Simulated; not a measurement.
A generator proposed this cell of AlB3Sb4.

```
CELL_PARAMETERS angstrom
-2.70964 2.70964 5.41927
2.70964 -2.70964 5.41927
2.70964 2.70964 -5.41927
ATOMIC_POSITIONS crystal
Al 0.50000 0.50000 0.00000
B 0.75000 0.25000 0.50000
B 0.25000 0.75000 0.50000
B 0.00000 0.00000 0.00000
Sb 0.12500 0.62500 0.00000
Sb 0.62500 0.12500 0.00000
Sb 0.37500 0.37500 0.50000
Sb 0.87500 0.87500 0.50000
```

Computed with DFT PBE, scalar-relativistic, plane waves, PAW. Plane waves to 420 eV, a k mesh through Γ of 4×4×4 on the computed 8-atom cell and Gaussian smearing (0.10 eV); no spin polarisation.

The zero of energy is the elements' standard structures at the same level; no fitted shifts are applied.

Question: How far from equilibrium is it?

Answer: The pressure is 8.1 GPa (the mean over three directions, positive in compression), the largest force is 4.07 eV/Å, and the energy is +0.57 eV/atom against the elements. The shortest distance is 2.35 Å.

Question: Is it a good guess?

Answer: A rough one: relaxing gains about 0.21 eV/atom in 9 ionic steps and ends at +0.359 eV/atom on the finer mesh. The symmetry stays I-42m (No. 121). The volume per atom grows by 5.8 %, from 19.9 to 21.0 Å³. The shortest distance goes from 2.35 Å (Al–Sb and B–Sb) to 2.30 Å (B–Sb). Conventional cell: a = 5.536 Å, c = 10.986 Å. Al has 4 Sb at 2.59 Å; B on a site of symmetry -4 has 4 Sb at 2.35 Å; Sb is surrounded by 3 B at 2.30–2.35 Å and 1 Al at 2.59 Å; 1 more site not described.

The last run used a 10×10×10 mesh for its 8-atom cell and Gaussian smearing of 0.01 eV. Spin–orbit coupling, which can matter for Sb, is left out. The relaxation can't lower the symmetry of the start, and the grade says only how near the guess is to its own end. Symmetry constrained the relaxation, so the result can be a saddle point.

Wall times with 8 atoms in the input, where recorded: PBE single point, 3.4 s; PBE cell relaxation (2 runs), 19 s to 2.1 min each. They ran on one thread of Intel Xeon 6975P-C (Granite Rapids). Launch command: `dft run input.yaml --threads 1 --pin off --max-ram 2560MiB --backend cpu --events-out ev --progress --plain --runs-dir out`. The times give a sense of scale, and aren't a controlled comparison. The hosts were shared, so the times are rough. The program was a development build.
